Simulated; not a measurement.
The calculation used an electronic-structure code, DFT PBE, scalar-relativistic, plane waves, PAW. All cells share a 420 eV cutoff and Γ-centred k meshes spaced at most about 0.3 Å⁻¹ (about 0.25 or finer for metals, 2π included). No spin polarisation.

All energies are static (0 K, no zero-point motion).

Question: Which of these relaxed structures of V₂SiN₂ is the lowest in energy?
A.

```
V Si N
1.0
     1.94751   -5.57312    0.00000
     1.94751    5.57312    0.00000
     0.00000    0.00000    2.81339
V Si N
2 1 2
Direct
  0.67039 0.32961 0.00000
  0.32961 0.67039 0.00000
  0.00000 0.00000 0.00000
  0.83591 0.16409 0.00000
  0.16409 0.83591 0.00000
```

B.

```
V Si N
1.0
     3.72195   -2.08371    0.00000
     3.72195    2.08371    0.00000
    -0.97542    0.00000    7.06363
V Si N
4 2 4
Cartesian
  1.0631 -0.2101 4.6289
  2.8224 -0.1873 1.0586
  5.4054 -0.2101 2.4347
  3.6461 -0.1873 6.0050
  0.2800 -0.1089 1.6623
  6.1885 -0.1089 5.4013
  1.7526 -0.1729 2.7683
  1.6669 0.6772 6.3393
  4.7159 -0.1729 4.2953
  4.8016 0.6772 0.7243
```

C.

```
V Si N
1.0
     4.11771    0.00000    0.00000
    -2.05885    3.56604    0.00000
     0.00000    0.00000    3.83936
V Si N
2 1 2
Direct
  0.33333 0.66667 0.00000
  0.66667 0.33333 0.50000
  0.00000 0.00000 0.50000
  0.33333 0.66667 0.50000
  0.66667 0.33333 0.00000
```

Answer: B. The next of these, A, lies 0.33 eV/atom higher. Forms: B C2; A Cmmm; C P-6m2. Origin: A and C, invented; B, invented, then shaken at random and relaxed again. Shaken at random and relaxed again, C falls into B, 0.57 eV/atom lower, so it is a saddle point or a shallow minimum.

Cells without such a test can be saddle points. Some types were kept out of the candidates beforehand, so the set may lack a known form.
